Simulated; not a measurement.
Structure: Ga2PN as one 8-atom ordering (Cm) on the wurtzite lattice, at its r2SCAN minimum. The symmetry is Cm (No. 8, monoclinic); conventional cell a = 12.950 Å, b = 3.529 Å, c = 6.086 Å, β = 117.2°, 15.46 Å³ an atom. Around N lie 4 Ga at 2.03–2.07 Å; around N lie 4 Ga at 1.95–2.09 Å; around Ga lie 3 N at 2.03–2.09 Å and 1 P at 2.36 Å; around Ga lie 2 N at 2.06–2.07 Å and 2 P at 2.28 Å; around P lie 4 Ga at 2.28–2.32 Å; around P lie 4 Ga at 2.25–2.36 Å; around Ga lie 1 N at 1.95 Å and 3 P at 2.25–2.28 Å; around Ga lie 2 N at 2.04 Å and 2 P at 2.29–2.32 Å.

```
N Ga P
1.0
     6.55329   -1.76425   -0.01621
     6.55329    1.76425   -0.01621
    -2.89053    0.00000    5.35553
N Ga P
2 4 2
Direct
  0.00846 0.00846 0.67435
  0.74138 0.74138 0.07671
  0.18432 0.18432 0.87073
  0.91998 0.91998 0.28771
  0.68854 0.68854 0.32760
  0.45674 0.45674 0.75767
  0.49185 0.49185 0.16853
  0.25873 0.25873 0.58670
```

3 runs of a plane-wave code on this cell differ in the functional (and in the settings that go with it). Levels are in eV from each run's valence top; v1 is the last filled band, c1 the first empty one.

Run A, mean stress 0.0 GPa (compression positive):

| point | v4 | v3 | v2 | v1 | c1 | c2 |
| --- | --- | --- | --- | --- | --- | --- |
| Γ | -0.86 | -0.84 | -0.14 | 0.00 | 0.15 | 1.54 |
| C | -3.55 | -2.99 | -2.49 | -1.74 | 3.10 | 3.43 |
| Y₂ | -1.33 | -1.16 | -0.71 | -0.02 | 1.57 | 1.67 |
| M₂ | -1.94 | -1.51 | -1.26 | -0.13 | 2.01 | 2.47 |

Run B, mean stress +3.8 GPa (compression positive):

| point | v4 | v3 | v2 | v1 | c1 | c2 |
| --- | --- | --- | --- | --- | --- | --- |
| Γ | -0.82 | -0.80 | -0.21 | -0.08 | 0.00 | 1.26 |
| C | -3.43 | -2.88 | -2.39 | -1.69 | 2.80 | 3.08 |
| Y₂ | -1.27 | -1.10 | -0.68 | -0.02 | 1.27 | 1.37 |
| M₂ | -1.86 | -1.44 | -1.20 | -0.13 | 1.69 | 2.14 |

Run C, mean stress +0.4 GPa (compression positive):

| point | v4 | v3 | v2 | v1 | c1 | c2 |
| --- | --- | --- | --- | --- | --- | --- |
| Γ | -0.90 | -0.89 | -0.07 | 0.00 | 0.65 | 2.08 |
| C | -3.77 | -3.15 | -2.59 | -1.77 | 3.62 | 4.04 |
| Y₂ | -1.40 | -1.22 | -0.75 | -0.02 | 2.16 | 2.24 |
| M₂ | -2.04 | -1.59 | -1.31 | -0.14 | 2.62 | 3.03 |

Task: Match the runs to PBE, r2SCAN, HSE06.

Result: A is r2SCAN, B is PBE, C is HSE06. In order of the gap: PBE 0, r2SCAN 0.15, HSE06 0.65 eV. The stress vanishes for r2SCAN, which relaxed the cell.

These are computed values for a spin-unpolarised cell that may be hypothetical; none is a measurement.

The stress of a hybrid is loosely converged in these runs.

The meshes of the hybrids are coarse, so their gaps aren't converged to the digits shown.

Wall times with 8 atoms in the input: PBE band structure, 11 s; r2SCAN single point, 20 s; r2SCAN relaxation, 35 s; PBE relaxation, 55 s; HSE06 single point, 1.9 min. They ran on 4 threads of Intel Xeon 6975P-C (Granite Rapids). Launch command: `dft run input.yaml --threads 4 --pin off --max-ram 6451MiB --backend cpu --events-out ev --progress --plain --runs-dir out`. The times give a sense of scale, and aren't a controlled comparison. The hosts were shared with other jobs. The program was a development build.
